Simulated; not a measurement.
Theory: DFT PBE, scalar-relativistic, plane waves, PAW. All cells share a 420 eV cutoff and Γ-centred k meshes spaced about 0.3 Å⁻¹ or finer (0.25 for metals, 2π included). No spin polarisation.

Structures of Mg₃Cd₂Te₃, relaxed with PBE:

A.

```
Mg Cd Te
1.0
     4.17862    0.00000    0.00000
     0.00000    4.17862    0.00000
     0.00000    0.00000   12.77940
Mg Cd Te
3 2 3
Direct
  0.50000 0.50000 0.77349
  0.00000 0.00000 0.00000
  0.50000 0.50000 0.22651
  0.00000 0.50000 0.50000
  0.50000 0.00000 0.50000
  0.00000 0.00000 0.75917
  0.50000 0.50000 0.00000
  0.00000 0.00000 0.24083
```

B.

```
Mg Cd Te
1.0
    10.15186    0.00000    0.00000
    -5.07593    8.79177    0.00000
     0.00000    0.00000    5.69849
Mg Cd Te
6 4 6
Direct
  0.74518 0.74518 0.25000
  0.00000 0.25482 0.25000
  0.25482 0.00000 0.25000
  0.74518 0.00000 0.75000
  0.25482 0.25482 0.75000
  0.00000 0.74518 0.75000
  0.66667 0.33333 0.50000
  0.66667 0.33333 0.00000
  0.33333 0.66667 0.00000
  0.33333 0.66667 0.50000
  0.00000 0.69685 0.25000
  0.69685 0.00000 0.25000
  0.30315 0.30315 0.25000
  0.00000 0.30315 0.75000
  0.30315 0.00000 0.75000
  0.69685 0.69685 0.75000
```

C.

```
Mg Cd Te
1.0
     6.03200    0.00000    0.00000
     0.00000    6.03200    0.00000
     0.00000    0.00000    6.03200
Mg Cd Te
3 2 3
Direct
  0.50000 0.00000 0.00000
  0.00000 0.50000 0.00000
  0.00000 0.00000 0.50000
  0.00000 0.00000 0.00000
  0.50000 0.50000 0.50000
  0.00000 0.50000 0.50000
  0.50000 0.00000 0.50000
  0.50000 0.50000 0.00000
```

With PBE the energies per atom relative to A are: B +101 meV, C +157 meV.

Question: What do the differences become with r2SCAN (500 eV) at these PBE geometries?

Answer: The order stays A < B < C.

| cell | group | coarse PBE screen (meV/atom, to 10) | PBE, fine mesh (meV/atom) | r2SCAN at the PBE cell (meV/atom) | r2SCAN pressure (GPa) | gap PBE (eV) | gap r2SCAN (eV) |
| --- | --- | --- | --- | --- | --- | --- | --- |
| A | P4/mmm | 0 | 0 | 0 | -0.8 | 0.00 | 0.00 |
| B | P6_3/mcm | 80 | 101 | 119 | -0.7 | 0.00 | 0.00 |
| C | Pm-3m | 130 | 157 | 192 | -1.0 | 0.00 | 0.00 |

Energies count from A, gaps are read on the mesh, and pressure is positive in compression.

Spin–orbit coupling, which can matter for Te, is left out. With atoms moved at random, A (by 25 meV/atom) fell into a lower structure. B and C had no clear such test and can be saddle points.

Wall-clock times, where recorded: r2SCAN single point (3 runs, 8 to 16 atoms), 32 s to 3.5 min each on one thread; PBE cell relaxation (3 runs, 8 to 16 atoms), 64 s to 8.6 min each on one thread; PBE phonon run, 25 min on 3 threads. They ran on Intel Xeon Platinum 8375C (Ice Lake). Launch command of the longest: `dft run input.yaml --threads 3 --pin off --max-ram 7680MiB --backend cpu --events-out ev --progress --plain --runs-dir out`. This isn't a like-for-like benchmark. The hosts were shared, so the times are rough. The program was a development build.
